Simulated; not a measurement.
The calculation used DFT PBE, scalar-relativistic, plane waves, PAW. Settings: cutoff 420 eV, Γ-centred meshes spaced at most about 0.3 Å⁻¹, and about 0.25 Å⁻¹ or finer for metals (2π included), Gaussian smearing. No spin polarisation.

All energies are static (0 K, no zero-point motion).

Two forms of Cs4BH were relaxed alike.

1.

```xyz
6
Lattice="10.7808 0.0000 0.0000 -5.3904 9.3365 0.0000 0.0000 0.0000 4.9824" Properties=species:S:1:pos:R:3 pbc="T T T"
Cs    0.0000    6.2243    0.0000
Cs    3.3220    8.1423    2.4912
Cs   -3.3220    8.1423    2.4912
Cs    0.0000    2.3884    2.4912
B     0.0000    0.0000    0.0000
H     5.3904    3.1122    0.0000
```

2.

```xyz
6
Lattice="0.0000 5.9898 5.9898 5.9898 0.0000 5.9898 5.9898 5.9898 0.0000" Properties=species:S:1:pos:R:3 pbc="T T T"
Cs    4.4948    7.4849    7.4849
Cs    4.4948    4.4948    4.4948
Cs    7.4849    4.4948    7.4849
Cs    7.4849    7.4849    4.4948
B     0.0000    0.0000    0.0000
H     8.9848    8.9848    8.9848
```

Task: Which would you expect to be lower, and how large is the difference?

Result: Cell 1 is lower, by 218 meV/atom. Cell 1 has space group P-6m2 (No. 187), 83.6 Å³/atom and no gap on its mesh; cell 2 has space group F-43m (No. 216), 71.6 Å³/atom and no gap. The shortest distance is 3.45 Å (Cs–B) in cell 1 and 4.23 Å (Cs–Cs) in cell 2. The lower one is the more open, so pressure narrows the difference. Even the lower one lies +1.08 eV/atom against the reference forms of the elements (uncorrected), so neither is stable at this level. In cell 1, around Cs on a site of symmetry -6m2 lie 6 Cs at 4.57 Å and 2 Cs at 4.98 Å; B has 6 Cs at 3.45 Å; around H lie 2 H at 4.98 Å (long against the sum of covalent radii); 1 more site not described. In cell 2, Cs has 6 Cs at 4.23–4.24 Å, 3 H at 4.97 Å and 3 B at 4.97 Å; B is surrounded by 12 Cs at 4.97 Å and 4 H at 5.19 Å (long against the sum of covalent radii); around H lie 12 Cs at 4.97 Å and 4 B at 5.19 Å (long against the sum of covalent radii). Both come from invented guesses.

B and H stand nearly free of neighbours here, and without spin polarisation the energy of such atoms comes out too high. With hydrogen, zero-point motion can shift such differences by 10 meV/atom or more. Cells relaxed within their symmetry can be saddle points.
